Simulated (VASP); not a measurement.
# Core-hole spectrum of BaTiO3

Aim: an X-ray absorption edge of BaTiO3 by the supercell core-hole method. The cell has space group P4mm. The start is a cell from a database of measured crystal structures.

Program: VASP 6.6.1. Level of theory: PBE, no spin polarisation; plane waves and PAW (Ti_sv, Ba_sv_GW, Ti_sv, O), in the first sound run; inputs show where later runs differ. Results are calculated unless marked as measured.

The database entry behind the starting cell differs from later determinations by our own check (c/a about 0.6 % short), so it need not match the best structure at ambient conditions.

### 1. The starting structure

It takes space group P4mm (No. 99, tetragonal). The conventional cell has a = 4.000 Å, b = 4.000 Å, c = 4.018 Å, α = 90.00°, β = 90.00°, γ = 90.00°. Nearest to Ti lie 6 O at 1.89 to 2.13 Å. Nearest to Ba lie 12 O at 2.79 to 2.88 Å. O has 2 Ti at 2.00 Å and 4 Ba at 2.79 to 2.88 Å nearest. O has 2 Ti at 1.89 to 2.13 Å and 4 Ba at 2.83 Å nearest. Farther neighbours and most contacts between anions are not listed.

Structure file:

```cif
data_structure
_symmetry_space_group_name_H-M 'P 1'
_symmetry_Int_Tables_number 1
_cell_length_a 5.6566
_cell_length_b 5.6566
_cell_length_c 5.6695
_cell_angle_alpha 119.925
_cell_angle_beta 119.925
_cell_angle_gamma 90.000
_cell_volume 128.56
loop_
_atom_site_label
_atom_site_type_symbol
_atom_site_fract_x
_atom_site_fract_y
_atom_site_fract_z
_atom_site_occupancy
Ti1 Ti 0.74500 0.24500 0.49000 1
Ba2 Ba 0.50000 0.50000 0.00000 1
Ba3 Ba 0.00000 0.00000 0.00000 1
Ti4 Ti 0.24500 0.74500 0.49000 1
O5 O 0.00850 0.50850 0.51700 1
O6 O 0.50850 0.00850 0.51700 1
O7 O 0.50850 0.50850 0.51700 1
O8 O 0.00850 0.00850 0.51700 1
O9 O 0.50950 0.00950 0.01900 1
O10 O 0.00950 0.50950 0.01900 1
```

### 2. Supercell without a hole

The cell without a hole gives, with ICORELEVEL = 1, the Kohn-Sham core levels of the initial state. It is a supercell, which puts a hole 5.7 Å from its nearest image.

The input, INCAR:

```
SYSTEM = BaTiO3
PREC = Accurate
ENCUT = 400
EDIFF = 1E-05
NELM = 100
ISMEAR = 0
SIGMA = 0.05
LREAL = .FALSE.
ALGO = Normal
GGA = PE
NBANDS = 50
LASPH = .TRUE.
LWAVE = .FALSE.
LCHARG = .FALSE.
KPAR = 2
NCORE = 4
ICORELEVEL = 1
```

The input, POSCAR:

```
BaTiO3
1.0
   -3.9998000000      3.9998000000      0.0000000000
   -3.9998000000     -3.9998000000      0.0000000000
    3.9998000000      0.0000000000      4.0180000000
Ti Ba Ti O
1 2 1 6
Direct
    0.7450000000      0.2450000000      0.4900000000
    0.5000000000      0.5000000000      0.0000000000
    0.0000000000      0.0000000000      0.0000000000
    0.2450000000      0.7450000000      0.4900000000
    0.0085000000      0.5085000000      0.5170000000
    0.5085000000      0.0085000000      0.5170000000
    0.5085000000      0.5085000000      0.5170000000
    0.0085000000      0.0085000000      0.5170000000
    0.5095000000      0.0095000000      0.0190000000
    0.0095000000      0.5095000000      0.0190000000
```

The input, KPOINTS:

```
Automatic mesh
0
Gamma
3 3 3
0 0 0
```

Potentials, in the order of the species: Ti_sv, Ba_sv_GW, Ti_sv and O (PBE family, release 64).

Started as:

```
$ mpirun -np 8 vasp_std
```

Log:

```text
[banner, memory and clock lines left out]
running    8 mpi-ranks, on    1 nodes
 distrk:  each k-point on    4 cores,    2 groups
 distr:  one band on    4 cores,    1 groups

 POSCAR found type information on POSCAR TiBaTiO
 POSCAR found :  4 types and      10 ions
 LDA part: xc-table for (Slater+PW92), standard interpolation
 POSCAR, INCAR and KPOINTS ok, starting setup
 FFT: planning ... GRIDC
 FFT: planning ... GRID_SOFT
 FFT: planning ... GRID
 WAVECAR not read
 entering main loop
       N       E                     dE             d eps       ncg     rms          rms(c)
DAV:   1     0.120371041209E+04    0.12037E+04   -0.30769E+04   600   0.149E+03
DAV:   2     0.176598736838E+03   -0.10271E+04   -0.99780E+03   648   0.612E+02
DAV:   3    -0.822351904240E+02   -0.25883E+03   -0.24528E+03  1034   0.277E+02
DAV:   4    -0.104018958018E+03   -0.21784E+02   -0.21643E+02  1104   0.104E+02
DAV:   5    -0.105404590906E+03   -0.13856E+01   -0.13842E+01  1120   0.213E+01    0.324E+01
DAV:   6    -0.827277414192E+02    0.22677E+02   -0.11936E+02   948   0.748E+01    0.122E+01
DAV:   7    -0.833681274278E+02   -0.64039E+00   -0.25861E+01   982   0.340E+01    0.998E+00
DAV:   8    -0.832013757630E+02    0.16675E+00   -0.22483E+00  1040   0.995E+00    0.636E+00
DAV:   9    -0.830978777332E+02    0.10350E+00   -0.63739E-01   990   0.609E+00    0.181E+00
DAV:  10    -0.831140140523E+02   -0.16136E-01   -0.16712E-01  1024   0.236E+00    0.842E-01
DAV:  11    -0.831070645103E+02    0.69495E-02   -0.22832E-02  1032   0.102E+00    0.594E-01
DAV:  12    -0.831034216102E+02    0.36429E-02   -0.22933E-02   814   0.113E+00    0.102E-01
DAV:  13    -0.831032952171E+02    0.12639E-03   -0.31034E-03   976   0.458E-01    0.105E-01
DAV:  14    -0.831032336857E+02    0.61531E-04   -0.41433E-04   904   0.125E-01    0.617E-02
DAV:  15    -0.831032197943E+02    0.13891E-04   -0.24533E-04   808   0.108E-01    0.334E-02
DAV:  16    -0.831032258694E+02   -0.60751E-05   -0.45635E-05   688   0.596E-02
   1 F= -.83103226E+02 E0= -.83103226E+02  d E =-.442559E-19
```

The job ended after 8.8 s (8 MPI ranks of Intel Xeon 6975P-C (Granite Rapids), shared host; peak memory 1.2 GiB; 52 s of CPU time).

Lines that name or quote the potential files are left out of all logs, and their timing lines are given in words.

Parts of OUTCAR (step 2):

```text
ion  position               nearest neighbor table
   1  0.745  0.245  0.490-   9 1.89   6 2.00   7 2.00   8 2.00   5 2.00  10 2.13
   2  0.500  0.500  0.000-
   3  0.000  0.000  0.000-
   4  0.245  0.745  0.490-  10 1.89   6 2.00   7 2.00   8 2.00   5 2.00   9 2.13
   5  0.008  0.508  0.517-   1 2.00   4 2.00
   6  0.508  0.008  0.517-   1 2.00   4 2.00
   7  0.508  0.508  0.517-   1 2.00   4 2.00
   8  0.008  0.008  0.517-   1 2.00   4 2.00
   9  0.510  0.010  0.019-   1 1.89   4 2.13
  10  0.010  0.510  0.019-   4 1.89   1 2.13

  LATTYP: Found a body centered tetragonal cell.
 ALAT       =     5.6565714068
 C/A-ratio  =     1.4206485558

 Subroutine GETGRP returns: Found  8 space group operations
 (whereof  4 operations were pure point group operations)

The static configuration has the point symmetry C_2v.
 The point group associated with its full space group is C_4v.

 Found      6 irreducible k-points:

   k-points           NKPTS =      6   k-points in BZ     NKDIM =      6   number of bands    NBANDS=     50

   dimension x,y,z NGX =    40 NGY =   40 NGZ =   40
   dimension x,y,z NGXF=    80 NGYF=   80 NGZF=   80

   ENCUT  =  400.0 eV  29.40 Ry    5.42 a.u.   9.22  9.22  9.25*2*pi/ulx,y,z

   NELECT =      80.0000    total number of electrons

 k-points in reciprocal lattice and weights: Automatic mesh
   0.00000000  0.00000000  0.00000000       0.037
   0.33333333  0.00000000  0.00000000       0.296
   0.33333333  0.33333333  0.00000000       0.296
  -0.33333333  0.33333333  0.00000000       0.148
   0.00000000  0.00000000  0.33333333       0.074
   0.33333333  0.00000000  0.33333333       0.148

 the core state eigenenergies are
   1-  1s  -4857.2246  2s   -526.2680  2p   -433.5213
   2-  1s -37234.6831  2s  -5872.1767  2p  -5263.3840  3s  -1227.7052  3p  -1032.6389
       3d   -749.5929  4s   -228.8627  4p   -165.9728  4d    -74.7198
   3-  1s -37234.6831  2s  -5872.1767  2p  -5263.3840  3s  -1227.7052  3p  -1032.6389
       3d   -749.5929  4s   -228.8627  4p   -165.9728  4d    -74.7198
   4-  1s  -4857.2241  2s   -526.2677  2p   -433.5210
   5-  1s   -498.6771
   6-  1s   -498.6771
   7-  1s   -498.6771
   8-  1s   -498.6771
   9-  1s   -498.7709
  10-  1s   -498.7702

 E-fermi :   5.7364

 k-point     1 :       0.0000    0.0000    0.0000
  band No.  band energies     occupation
    ...
     36       5.1674      2.00000
     37       5.1674      2.00000
     38       5.3410      2.00000
     39       5.3410      2.00000
     40       5.4294      2.00000
     41       7.2326      0.00000
     42       7.4463      0.00000
     43       7.4463      0.00000
     44       9.4098      0.00000
     45       9.5087      0.00000
    ...

 k-point     2 :       0.3333    0.0000    0.0000
  band No.  band energies     occupation
    ...
     36       4.7784      2.00000
     37       4.8206      2.00000
     38       4.8411      2.00000
     39       4.8721      2.00000
     40       5.0699      2.00000
     41       8.0061      0.00000
     42       8.1168      0.00000
     43       8.1180      0.00000
     44       9.1089      0.00000
     45       9.1354      0.00000
    ...

 k-point     3 :       0.3333    0.3333    0.0000
  band No.  band energies     occupation
    ...
     36       4.3797      2.00000
     37       4.4507      2.00000
     38       4.4672      2.00000
     39       4.5518      2.00000
     40       5.0449      2.00000
     41       8.1950      0.00000
     42       8.5692      0.00000
     43       8.6849      0.00000
     44       8.9632      0.00000
     45       9.0078      0.00000
    ...

  Total       -1.9001712     -1.9001712     -1.1108245      0.0000000      0.0000000      0.0000000
  in kB      -23.6802805    -23.6802805    -13.8432969      0.0000000      0.0000000      0.0000000
  external PRESSURE =     -20.4012860 kB  Pullay stress =       0.0000000 kB

  energy-cutoff  :      400.00
  volume of cell :      128.56
      direct lattice vectors                 reciprocal lattice vectors
    -3.999800000  3.999800000  0.000000000    -0.125006250  0.125006250  0.124440020
    -3.999800000 -3.999800000  0.000000000    -0.125006250 -0.125006250  0.124440020
     3.999800000  0.000000000  4.018000000     0.000000000  0.000000000  0.248880040

 POSITION                                       TOTAL-FORCE (eV/Angst)
 -----------------------------------------------------------------------------------
     -1.99990      1.99990      1.96882         0.000000      0.000000     -0.160530
     -3.99980      0.00000      0.00000        -0.000000      0.000000      0.033376
      0.00000      0.00000      0.00000        -0.000000      0.000000      0.033376
     -1.99990     -1.99990      1.96882         0.000000      0.000000     -0.160748
      0.00000     -1.99990      2.07731         0.000022      0.000000     -0.087320
      0.00000      1.99990      2.07731        -0.000022      0.000000     -0.087320
     -1.99990      0.00000      2.07731        -0.000000      0.000022     -0.087320
      1.99990      0.00000      2.07731        -0.000000     -0.000022     -0.087320
     -1.99990      1.99990      0.07634         0.000000      0.000000      0.302138
     -1.99990     -1.99990      0.07634        -0.000000      0.000000      0.301667
 -----------------------------------------------------------------------------------
    total drift:                               -0.000009     -0.000000     -0.000152

  FREE ENERGIE OF THE ION-ELECTRON SYSTEM (eV)
  ---------------------------------------------------
  free  energy   TOTEN  =       -83.1032258694 eV

  energy  without entropy=      -83.1032258694  energy(sigma->0) =      -83.10322587

[... 3 further parts left out ...]
```

These are scalar-relativistic Kohn-Sham levels of the ground state, with no core hole, so they are not binding energies.

Numbers from this step:

* free energy (TOTEN): -83.1032 eV
* Fermi energy: 5.736 eV
* pressure: -2.040 GPa

The two shallowest core shells; atoms whose shallowest level rounds to another's at 0.01 eV are left out. Core levels, by row:

| atom | shell | level below the valence-band top (eV) |
| --- | --- | --- |
| Ti1 | 2s | 531.7 |
| Ti1 | 2p | 439 |
| Ba2 | 4p | 171.4 |
| Ba2 | 4d | 80.15 |
| O5 | 1s | 504.1 |
| O9 | 1s | 504.2 |

(Continued in part 2 of 2.)

[Lines on the potential files, build, host, timing and source positions are cut from VASP's logs without a mark.]

[Logs are printed without paths, hosts, clocks, repeated set-up lines and the standing remarks that a program may print on its own settings, such as how far it seeks lower states.]

[Hosts, paths, dates, database ids (printed as entryN), source tags and the programs' standing remarks are cut or masked in the printed files.]
